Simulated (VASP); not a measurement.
# Settings for BeS: self-consistent run

BeS, F-43m (no. 216), 2 atoms in the cell. R2SCAN; PAW potentials S, Be (PBE set). VASP 6.6.1.

Wanted: energy within 0.2 meV/atom; levels at the zone centre within 0.003 eV.

What the run is for: comparing ways to start.

Levels at the zone centre: counted from the valence top at that point.

POSCAR:
```
BeS
1.0
    0.0000000000      2.4250000000      2.4250000000
    2.4250000000      0.0000000000      2.4250000000
    2.4250000000      2.4250000000      0.0000000000
S Be
1 1
Direct
    0.7500000000      0.7500000000      0.7500000000
    0.0000000000      0.0000000000      0.0000000000
```

## How the run starts

| How the run starts | Energy less reference (meV/atom) | Levels at the zone centre, largest deviation (eV) | Time (s) |
|---|---|---|---|
| from scratch: 21 SCF iterations | 0.00 | 0.0000 | 178 |
| PBE orbitals (WAVECAR): 11 + 13 SCF iterations (time of both runs) | 0.00 | 0.0000 | 142 |
| PBE density (CHGCAR): 11 + 21 SCF iterations (time of both runs) | 0.00 | 0.0000 | 240 |
| loose PBE orbitals: 9 + 13 SCF iterations (time of both runs) | 0.00 | 0.0000 | 125 |

Chosen: loose PBE orbitals: 9 + 13 SCF iterations (time of both runs); it saves 53.4 s of 178.

## All choices together

| Input | Energy less reference (meV/atom) | Levels at the zone centre, largest deviation (eV) | Time (s) |
|---|---|---|---|
| chosen settings | 0.00 | 0.0000 | 125 |
| reference settings throughout | 0.00 | 0.0000 | 178 |

The tolerance is met.

Values of the reference run: Levels at the zone centre: 0, 0, 6.257 eV from the valence top at Gamma.

## The input

INCAR.step1:
```
ALGO = Normal
EDIFF = 0.001
EFERMI = MIDGAP
ENCUT = 440
GGA = PE
GGA_COMPAT = F
ISIF = 2
ISMEAR = 0
LASPH = T
LCHARG = T
LREAL = F
LWAVE = T
NELM = 120
PREC = Accurate
SIGMA = 0.03
```

INCAR.step2:
```
ALGO = Normal
EDIFF = 1E-6
EFERMI = MIDGAP
ENCUT = 440
GGA_COMPAT = F
ISIF = 2
ISMEAR = 0
ISTART = 1
LASPH = T
LCHARG = F
LMIXTAU = T
LREAL = F
LWAVE = F
METAGGA = R2SCAN
NELM = 120
PREC = Accurate
SIGMA = 0.03
```

KPOINTS:
```
k-points
0
Gamma
  9 9 9
```

Commands (each step's output is kept before the next begins):
```
cat potpaw_PBE.64/S/POTCAR potpaw_PBE.64/Be/POTCAR > POTCAR
cp INCAR.step1 INCAR
mpirun -np 1 vasp_std > vasp.out
cp INCAR.step2 INCAR
mpirun -np 1 vasp_std > vasp.out
```

The chosen input took VASP 6.6.1 125 s on 1 core (AMD EPYC 7R13 (Zen 3)), a shared host.
